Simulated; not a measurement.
Wanted: the native input for a run.

```yaml
Task: band structure
Functional: LDA
Potentials_or_basis: built-in PAW
Cutoff: "420 eV (not typed: the program's choice for these potentials)"
k_mesh: 11 × 11 × 10
Occupations: fermi-dirac, width 0.05 eV
Spin: no spin polarisation
Hubbard_terms: Cu d U = 4.5 eV
Path: "[[\"G\", \"M\", \"K\", \"G\", \"A\", \"L\", \"H\", \"A\"], [\"L\", \"M\"], [\"K\", \"H\"]]"
Points_for_each_segment_of_the_path: 14
Hubbard_projectors: ortho-atomic (the default)
Double_counting: fll (the default)
```

Crystal: CuO.

```xyz
2
Lattice="2.8363 0.0000 0.0000 -1.4182 2.4563 0.0000 0.0000 0.0000 2.7681" Properties=species:S:1:pos:R:3 pbc="T T T"
Cu    0.0000    0.0000    0.0000
O     1.4182    0.8188    1.3841
```

Measurements of this composition are mostly on another form, of space group No. 15.

One way to write it, as run:

input.yaml

```yaml
crystal:
  lattice:
    - [2.83632511, 0.0, 0.0]
    - [-1.41816255, 2.4563296, 0.0]
    - [0.0, 0.0, 2.76811278]
  atoms:
    - { symbol: Cu, position: [0.0, 0.0, 0.0] }
    - { symbol: O, position: [0.6666666667, 0.3333333333, 0.5] }
hamiltonian:
  xc: lda
  pseudopotentials: { kind: paw }
  hubbard: { sites: [{ species: Cu, l: d, u_eff: 4.5 }] }
kpoints:
  mp_grid: { grid: [11, 11, 10] }
  band_path:
    path:
      - [[0.0, 0.0, 0.0], [0.5, 0.0, 0.0], [0.3333333333, 0.3333333333, 0.0], [0.0, 0.0, 0.0], [0.0, 0.0, 0.5], [0.5, 0.0, 0.5], [0.3333333333, 0.3333333333, 0.5], [0.0, 0.0, 0.5]]
      - [[0.5, 0.0, 0.5], [0.5, 0.0, 0.0]]
      - [[0.3333333333, 0.3333333333, 0.0], [0.3333333333, 0.3333333333, 0.5]]
    npoints: 14
scf:
  occupations: { method: fermi_dirac, width: 0.05 }
  n_extra_bands: 6
output:
  forces: true
  stress: true
  eigenvalues: true
  fatbands: false
```

Potentials or basis: built-in PAW.

Command:

```sh
$ dft run input.yaml --threads 2 --pin off --max-ram 5632MiB --backend cpu --events-out ev --progress --plain --runs-dir out
```

It gave:

```yaml
Pressure: -13.4 GPa
Band_gap_on_the_k_mesh: none (metal or under the smearing width)
```

Caveat: the pressure holds a Pulay correction of +1.0 GPa for the finite cutoff; an odd number of electrons without spin polarisation forces a metal; a magnetic or distorted state may lie lower; the run has no spin polarisation; U without spin polarisation on a metal has little footing; the PAW data sets come from PBE, with cores solved anew for the run's functional, which leaves a small shift of forces and pressure.

Wall time 3.9 s on 2 threads of Arm Neoverse V2 (shared host), peak memory 0.3 GiB.
